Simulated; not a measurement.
BSe (GaSe-type monolayer) was relaxed with 5 functionals, cell and atoms free, the symmetry of the start kept (meshes: PBE 12×12×1, r2SCAN 12×12×1, PBEsol 12×12×1, LDA 12×12×1, HSE06 6×6×1). Computed, not measured; no magnetism was allowed, and whether the structure is a known phase isn't checked.

The r2SCAN result:
```
B Se
1.0
     3.24309    0.00000    0.00000
    -1.62154    2.80860    0.00000
     0.00000    0.00000   30.51009
B Se
2 2
Direct
  0.33333 0.66667 0.38857
  0.33333 0.66667 0.33250
  0.66667 0.33333 0.41924
  0.66667 0.33333 0.30183
```
Periodic in the plane only; c spans the vacuum.

The sheet's in-plane cell has a = 3.243 Å, b = 3.243 Å (γ = 120.0°), and its outermost atoms lie 3.58 Å apart along the normal. B has 1 B at 1.71 Å and 3 Se at 2.09 Å; Se has 3 B at 2.09 Å.

Question: How does the cell change with LDA?

Answer: a = 3.195 Å; the area differs by -2.9 % from r2SCAN's. B is surrounded by 1 B at 1.70 Å and 3 Se at 2.07 Å; Se is surrounded by 3 B at 2.07 Å.

Question: How does the cell change with PBE?

Answer: a = 3.254 Å; the area differs by +0.6 % from r2SCAN's. B is surrounded by 1 B at 1.71 Å and 3 Se at 2.10 Å; Se is surrounded by 3 B at 2.10 Å.

Question: Held at the r2SCAN cell, what mean stress do LDA and PBE find, and does its sign point to their own minimum?

Answer: Yes. LDA -3.31 N/m, and its relaxed area is -2.9 % from r2SCAN's; PBE +0.83 N/m, and its relaxed area is +0.6 % from r2SCAN's. Compression counts positive, so a positive stress asks for a larger cell.

Run times: 7 timed runs behind this (inputs of 4 atoms) needed 6 to 67 s of wall time each (median 12 s), on 2 threads of AMD EPYC 7R13 (Zen 3), plus one NVIDIA H100 GPU for 5 of the runs. Among them: LDA single point, 6 s on 2 threads; HSE06 relaxation, 67 s on one NVIDIA H100 GPU, with 2 threads. Each time covers all that its run computed. The hosts were shared, so the times are rough. The program was a development build.
